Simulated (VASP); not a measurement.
# W3C (Cmcm) in VASP: single point with PBE

Aim: the single point of W3C with PBE.

Everything below comes from runs of VASP 6.6.1. Logs are shortened: lines on timing, memory, paths and dates and some standing lists are left out, and cuts for length are marked.

## (1) Starting point

It takes space group Cmcm (No. 63, orthorhombic). Conventional cell: a = 5.921 Å, b = 8.850 Å, c = 3.997 Å, α = 90.00°, β = 90.00°, γ = 90.00°. W (site symmetry m2m) has 8 W at 2.47 to 2.70 Å and 2 C at 2.63 Å as nearest neighbours. W (site symmetry m) is surrounded by 7 W at 2.47 to 2.70 Å and 4 C at 2.63 to 2.72 Å. Around C (site symmetry m2m) lie 12 W at 2.63 to 2.98 Å.

The cell was built by a generator and needn't be a form met in nature.

## (2) Single point, PBE

Contents of INCAR:

```
ALGO = Fast
EDIFF = 1E-7
ENCUT = 520
GGA = PE
ISIF = 2
ISMEAR = 0
LASPH = T
LCHARG = F
LREAL = F
LWAVE = F
NBANDS = 56
NELM = 100
PREC = Accurate
SIGMA = 0.1
```

Contents of KPOINTS:

```
k-points
0
Gamma
  4 4 4
```

Contents of POSCAR:

```
W3C
1.0
    2.9603775499     -4.4249371317      0.0000000000
    2.9603775499      4.4249371317      0.0000000000
    0.0000000000      0.0000000000      3.9969056319
W C
6 2
Direct
    0.1751000000      0.8249000000      0.2500000000
    0.8249000000      0.1751000000      0.7500000000
    0.1179000000      0.3079000000      0.2500000000
    0.8821000000      0.6921000000      0.7500000000
    0.3079000000      0.1179000000      0.7500000000
    0.6921000000      0.8821000000      0.2500000000
    0.6321000000      0.3679000000      0.2500000000
    0.3679000000      0.6321000000      0.7500000000
```

Potentials or basis: VASP PAW PBE potentials, release 64 (W_sv, C).

Launch:

```
$ cat potpaw_PBE.64/W_sv/POTCAR potpaw_PBE.64/C/POTCAR > POTCAR
$ mpirun -np 1 vasp_std > vasp.out
```

OUTCAR:

```text
EDIFF = 1E-7
   ENCUT = 520
   GGA = PE
   ISIF = 2
   ISMEAR = 0
   LASPH = T
   LREAL = F
   NELM = 100
   PREC = Accurate

 ion  position               nearest neighbor table
   1  0.175  0.825  0.250-   4 2.47   5 2.47   4 2.47   5 2.47   8 2.63   8 2.63   6 2.65   3 2.65
                             6 2.70   3 2.70
   2  0.825  0.175  0.750-   3 2.47   6 2.47   3 2.47   6 2.47   7 2.63   7 2.63   4 2.65   5 2.65
                             4 2.70   5 2.70
   3  0.118  0.308  0.250-   2 2.47   2 2.47   6 2.52   5 2.61   5 2.61   7 2.63   8 2.64   8 2.64
                             1 2.65   1 2.70   7 2.72   6 3.40   4 3.42   4 3.42
   4  0.882  0.692  0.750-   1 2.47   1 2.47   5 2.52   6 2.61   6 2.61   8 2.63   7 2.64   7 2.64
                             2 2.65   2 2.70   8 2.72   5 3.40   3 3.42   3 3.42
   5  0.308  0.118  0.750-   1 2.47   1 2.47   4 2.52   3 2.61   3 2.61   8 2.63   7 2.64   7 2.64
                             2 2.65   2 2.70   8 2.72   4 3.40   6 3.42   6 3.42
   6  0.692  0.882  0.250-   2 2.47   2 2.47   3 2.52   4 2.61   4 2.61   7 2.63   8 2.64   8 2.64
                             1 2.65   1 2.70   7 2.72   3 3.40   5 3.42   5 3.42
   7  0.632  0.368  0.250-   2 2.63   2 2.63   6 2.63   3 2.63   4 2.64   4 2.64   5 2.64   5 2.64
                             3 2.72   6 2.72
   8  0.368  0.632  0.750-   1 2.63   1 2.63   4 2.63   5 2.63   3 2.64   3 2.64   6 2.64   6 2.64
                             5 2.72   4 2.72

  LATTYP: Found a base centered orthorhombic cell.
 ALAT       =     5.9207550998
 B/A-ratio  =     1.4947205406
 C/A-ratio  =     0.6750668731

  Lattice vectors:

 A1 = (   2.9603775499,  -4.4249371317,   0.0000000000)
 A2 = (   2.9603775499,   4.4249371317,   0.0000000000)
 A3 = (   0.0000000000,   0.0000000000,   3.9969056319)

Analysis of symmetry for initial positions (statically):
=====================================================================
 Subroutine PRICEL returns:
 Original cell was already a primitive cell.

 Routine SETGRP: Setting up the symmetry group for a
 base centered orthorhombic supercell.

 Subroutine GETGRP returns: Found  8 space group operations
 (whereof  4 operations were pure point group operations)
 out of a pool of  8 trial point group operations.

The static configuration has the point symmetry C_2h.
 The point group associated with its full space group is D_2h.

Analysis of symmetry for dynamics (positions and initial velocities):
=====================================================================
 Subroutine PRICEL returns:
 Original cell was already a primitive cell.

 Routine SETGRP: Setting up the symmetry group for a
 base centered orthorhombic supercell.

 Subroutine GETGRP returns: Found  8 space group operations
 (whereof  4 operations were pure point group operations)
 out of a pool of  8 trial point group operations.

The dynamic configuration has the point symmetry C_2h.
 The point group associated with its full space group is D_2h.

 Subroutine INISYM returns: Found  8 space group operations
 (whereof  4 operations are pure point group operations),
 and found     1 'primitive' translations

----------------------------------------------------------------------------------------

                                     Primitive cell

  volume of cell :     104.7148

  direct lattice vectors                    reciprocal lattice vectors
     2.960377550 -4.424937132  0.000000000     0.168897376 -0.112995956  0.000000000
     2.960377550  4.424937132  0.000000000     0.168897376  0.112995956  0.000000000
     0.000000000  0.000000000  3.996905632     0.000000000  0.000000000  0.250193548

  length of vectors
     5.323899309  5.323899309  3.996905632     0.203210260  0.203210260  0.250193548

  position of ions in fractional coordinates (direct lattice)
     0.175100000  0.824900000  0.250000000
     0.824900000  0.175100000  0.750000000
     0.117900000  0.307900000  0.250000000
     0.882100000  0.692100000  0.750000000
     0.307900000  0.117900000  0.750000000
     0.692100000  0.882100000  0.250000000
     0.632100000  0.367900000  0.250000000
     0.367900000  0.632100000  0.750000000

  ion indices of the primitive-cell ions
   primitive index   ion index
                 1           1
                 2           2
                 3           3
                 4           4
                 5           5
                 6           6
                 7           7
                 8           8

----------------------------------------------------------------------------------------

 KPOINTS: k-points

Automatic generation of k-mesh.
 Grid dimensions read from file:
 generate k-points for:    4    4    4

 Generating k-lattice:

  Cartesian coordinates                     Fractional coordinates (reciprocal lattice)
     0.042224344 -0.028248989  0.000000000     0.250000000  0.000000000  0.000000000
     0.042224344  0.028248989  0.000000000     0.000000000  0.250000000  0.000000000
     0.000000000  0.000000000  0.062548387     0.000000000  0.000000000  0.250000000

  Length of vectors
     0.050802565  0.050802565  0.062548387

  Shift w.r.t. Gamma in fractional coordinates (k-lattice)
     0.000000000  0.000000000  0.000000000

 Subroutine IBZKPT returns following result:
 ===========================================

 Found     21 irreducible k-points:

 Following reciprocal coordinates:
            Coordinates               Weight
  0.000000  0.000000  0.000000      1.000000
  0.250000  0.000000  0.000000      4.000000
  0.500000  0.000000  0.000000      2.000000
  0.250000  0.250000  0.000000      2.000000
  0.500000  0.250000  0.000000      4.000000
 -0.250000  0.250000  0.000000      2.000000
[... 13 lines left out ...]
 -0.250000  0.250000  0.500000      2.000000
  0.500000  0.500000  0.500000      1.000000
   k-points           NKPTS =     21   k-points in BZ     NKDIM =     21   number of bands    NBANDS=     56
   number of dos      NEDOS =    301   number of ions     NIONS =      8
   total plane-waves  NPLWV =  48000
   dimension x,y,z NGX =    40 NGY =   40 NGZ =   30
   dimension x,y,z NGXF=    80 NGYF=   80 NGZF=   60
   ions per type =               6   2
   NGX,Y,Z   is equivalent  to a cutoff of  12.49, 12.49, 12.48 a.u.
   NGXF,Y,Z  is equivalent  to a cutoff of  24.98, 24.98, 24.96 a.u.
 SYSTEM =  unknown system
   PREC   = accura    normal or accurate (medium, high low for compatibility)
   ISTART =      0    job   : 0-new  1-cont  2-samecut
   ICHARG =      2    charge: 1-file 2-atom 10-const
   ISPIN  =      1    spin polarized calculation?
   LNONCOLLINEAR =      F non collinear calculations
   LSORBIT =      F    spin-orbit coupling
   LASPH  =      T    aspherical Exc in radial PAW
   ENCUT  =  520.0 eV  38.22 Ry    6.18 a.u.   9.90  9.90  7.43*2*pi/ulx,y,z
   NELM   =    100;   NELMIN=  2; NELMDL= -5     # of ELM steps
   EDIFF  = 0.1E-06   stopping-criterion for ELM
   LREAL  =      F    real-space projection
   EDIFFG = 0.1E-05   stopping-criterion for IOM
   NSW    =      0    number of steps for IOM
   IBRION =     -1    ionic relax: 0-MD 1-quasi-New 2-CG
   NFREE  =      0    steps in history (QN), initial steepest desc. (CG)
   ISIF   =      2    stress and relaxation
   ISYM   =      2    0-nonsym 1-usesym 2-fastsym
   POTIM  = 0.5000    time-step for ionic-motion
   TEBEG  =    0.0;   TEEND  =   0.0 temperature during run
   PSTRESS=    0.0 pullay stress
   NELECT =      92.0000    total number of electrons
   NUPDOWN=      -1.0000    fix difference up-down
   EMIN   =  10.00;   EMAX   =-10.00  energy-range for DOS
   EFERMI =   0.00;   METHOD = LEGACY
   ISMEAR =     0;   SIGMA  =   0.10  broadening in eV -4-tet -1-fermi 0-gaus
   EFERMI_NEDOS =   21; number of points for ismear=-14 and -15
   IALGO  =     68    algorithm
   IMIX   =      4    mixing-type and parameters
     AMIX     =   0.40;   BMIX     =  1.00
     AMIX_MAG =   1.60;   BMIX_MAG =  1.00
  volume/ion in A,a.u.               =      13.09        88.33
  Fermi-wavevector in a.u.,A,eV,Ry     =   1.567959  2.963013 33.449867  2.458496
  Thomas-Fermi vector in A             =   2.670062
   LORBIT       =      0    0 simple, 1 ext, 2 COOP (PROOUT), +10 PAW based schemes
   GGA     = PE    functional components
   LHFCALC =     F    Hartree Fock is set to
   AEXX    =    0.0000 exact exchange contribution
   IVDW    =     0    specifies the selected vdW correction
   LEPSILON=     F    determine dielectric tensor
   LRPA    =     F    only Hartree local field effects (RPA)
 non-spin polarized calculation
 RMM-DIIS sequential band-by-band and
 Gauss-broadening in eV      SIGMA  =   0.10
  energy-cutoff  :      520.00
  volume of cell :      104.71
 maximum number of plane-waves:      2843
   NGX = 19   NGY = 19   NGZ = 15

 number of electron      91.9999986 magnetization

 Free energy of the ion-electron system (eV)
  ---------------------------------------------------
  ext. energy  EPLUGINS =         0.00000000
  ---------------------------------------------------
  free energy    TOTEN  =       -82.28679920 eV

  energy without entropy =      -82.26468894  energy(sigma->0) =      -82.27574407

 E-fermi :  11.6360     XC(G=0): -13.6306

 val. band max:       11.5800011586   @ k =   0.5000   0.0000   0.2500
 cond. band min:      11.6668486699   @ k =   0.2500   0.0000   0.2500
 fundamental gap:      0.0868475114
 Fermi energy:        11.6359788717

 k-point     1 :       0.0000    0.0000    0.0000
  band No.  band energies     occupation
      1     -62.4881      2.00000
      2     -62.3186      2.00000
      3     -62.3182      2.00000
      4     -62.2145      2.00000
      5     -61.9523      2.00000
      6     -61.8938      2.00000
[... 48 lines left out ...]
     55      14.7499      0.00000
     56      14.9339      0.00000

 k-point     2 :       0.2500    0.0000    0.0000
  band No.  band energies     occupation
      1     -62.4777      2.00000
      2     -62.3298      2.00000
      3     -62.3175      2.00000
      4     -62.2157      2.00000
      5     -61.9443      2.00000
      6     -61.9008      2.00000
[... 1114 lines left out ...]
  band No.  band energies     occupation
      1     -62.3515      2.00000
      2     -62.3515      2.00000
      3     -62.2662      2.00000
      4     -62.2662      2.00000
      5     -61.9777      2.00000
      6     -61.9777      2.00000
[... 48 lines left out ...]
     55      14.9737      0.00000
     56      15.2624      0.00000

------------------------ aborting loop because EDIFF is reached ----------------------------------------

  FORCE on cell =-STRESS in cart. coord.  units (eV):
  Direction    XX          YY          ZZ          XY          YZ          ZX
  --------------------------------------------------------------------------------------
  -------------------------------------------------------------------------------------
  Total       25.7618318      9.2124034     42.7910479      0.0000000      0.0000000      0.0000000
  in kB      394.1660588    140.9533595    654.7196986      0.0000000      0.0000000      0.0000000
  external PRESSURE =     396.6130390 kB  Pullay stress =       0.0000000 kB

 VOLUME and BASIS-vectors are now :
 -----------------------------------------------------------------------------
  energy-cutoff  :      520.00
  volume of cell :      104.71
      direct lattice vectors                 reciprocal lattice vectors
     2.960377550 -4.424937132  0.000000000     0.168897376 -0.112995956  0.000000000
     2.960377550  4.424937132  0.000000000     0.168897376  0.112995956  0.000000000
     0.000000000  0.000000000  3.996905632     0.000000000  0.000000000  0.250193548

 POSITION                                       TOTAL-FORCE (eV/Angst)
 -----------------------------------------------------------------------------------
      2.96038      2.87532      0.99923         0.000000     -2.026949      0.000000
      2.96038     -2.87532      2.99768         0.000000      2.026949     -0.000000
      1.26053      0.84074      0.99923         5.195590     -0.985167      0.000000
      4.66023     -0.84074      2.99768        -5.195590      0.985167     -0.000000
      1.26053     -0.84074      2.99768         5.195590      0.985167     -0.000000
      4.66023      0.84074      0.99923        -5.195590     -0.985167      0.000000
      2.96038     -1.16907      0.99923         0.000000     -0.423566      0.000000
      2.96038      1.16907      2.99768         0.000000      0.423566      0.000000
 -----------------------------------------------------------------------------------
    total drift:                                0.000000      0.000000     -0.000000

  FREE ENERGIE OF THE ION-ELECTRON SYSTEM (eV)
  ---------------------------------------------------
  free  energy   TOTEN  =       -82.2867992036 eV

  energy  without entropy=      -82.2646889415  energy(sigma->0) =      -82.27574407
```

Run time: 85 s. Hardware: 1 thread of Intel Xeon 6975P-C (Granite Rapids), shared host; peak memory 0.26 GiB.

Results:

| Quantity | Value |
| --- | --- |
| Free energy | -82.2868 eV |
| Pressure | 39.7 GPa |
| Largest force | 5.288 eV/Å |
| Band gap on the k mesh | none (metal or under the smearing width) |

Forces in eV/Å, atoms in the order of the input:
```
W    0.000 -2.027  0.000
W    0.000  2.027  0.000
W    5.196 -0.985  0.000
W   -5.196  0.985  0.000
W    5.196  0.985  0.000
W   -5.196 -0.985  0.000
C    0.000 -0.424  0.000
C    0.000  0.424  0.000
```

Caveat: the k mesh is coarse (spacing up to 0.39 Å⁻¹), so the values aren't converged; the pressure on the cell as given is tens of GPa; forces of over 1 eV/Å show positions far from the minimum, so gaps and moduli don't describe the material at rest.
